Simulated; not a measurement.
Simulated. Plane-wave DFT: an element X is put into a periodic supercell of the crystal below and the atoms relax. X is one of the candidates, and is told by the neutral defect's formation energy over the elements (uncorrected), its moments where the run had spin, and its relaxed neighbours, eight at most.

```
cell
1.0
    -2.0948    2.0948    5.3760
     2.0948   -2.0948    5.3760
     2.0948    2.0948   -5.3760
Gd Ag Si
1 2 2
Direct
  0.0000 0.0000 0.0000
  0.7500 0.2500 0.5000
  0.2500 0.7500 0.5000
  0.3928 0.3928 0.0000
  0.6072 0.6072 0.0000
```

- host atoms in supercell: 20
- functional: PBE
- wave cutoff: 420 eV
- k mesh: 4, 4, 2
- k shift: 0.5, 0.5, 0.5 mesh steps
- gaussian smearing: 0.05 eV
- start displacement: 0.05 angstrom
- electrons started on: no chosen atoms
- candidate elements: Li, N, Al, Se, Y, Zr
- found formation energy: 1.894 eV
- found moment change of cell: -0.21 muB
- found absolute moment of cell: 28.47 muB
- found largest move from host sites: 0.333 angstrom
- found added atom moment: 0.01 muB

```json
{"supercell vector": "A", "supercell times a (host cell vectors)": "-1", "supercell times b (host cell vectors)": "1", "supercell times c (host cell vectors)": "0"}
{"supercell vector": "B", "supercell times a (host cell vectors)": "-1", "supercell times b (host cell vectors)": "-1", "supercell times c (host cell vectors)": "-2"}
{"supercell vector": "C", "supercell times a (host cell vectors)": "-1", "supercell times b (host cell vectors)": "-1", "supercell times c (host cell vectors)": "0"}
```

```
change element   change kind  change place a (host cell vectors)  change place b (host cell vectors)  change place c (host cell vectors)
             X  interstitial                             -0.9286                                -0.5                             -1.4286
```

```csv
found neighbour element,found neighbour distance (angstrom)
Si,2.419
Si,2.419
Si,2.421
Si,2.421
Gd,2.428
Gd,2.428
Ag,2.676
Ag,2.681
```

Which element is X?

Li.

Caveats: Gd without a U keeps its half-filled shell, but its 4f levels lie too near the Fermi level; open f or d shells may hold a state above the lowest; one random start near the defect, so other minima are possible; the supercell is small.

Wall time of the runs: PBE single point (20 atoms), 7.1 s; PBE cell relaxation (2 runs, 5 atoms), 13 to 30 s each; PBE relaxation (21 atoms), 5.8 min. They ran on 8 threads of Arm Neoverse V2. Launch command: `dft run input.yaml --threads 8 --pin off --max-ram 14336MiB --backend cpu --events-out ev --progress --plain --runs-dir out`. This isn't a like-for-like benchmark. The machines were shared with other jobs. The program was a development build.
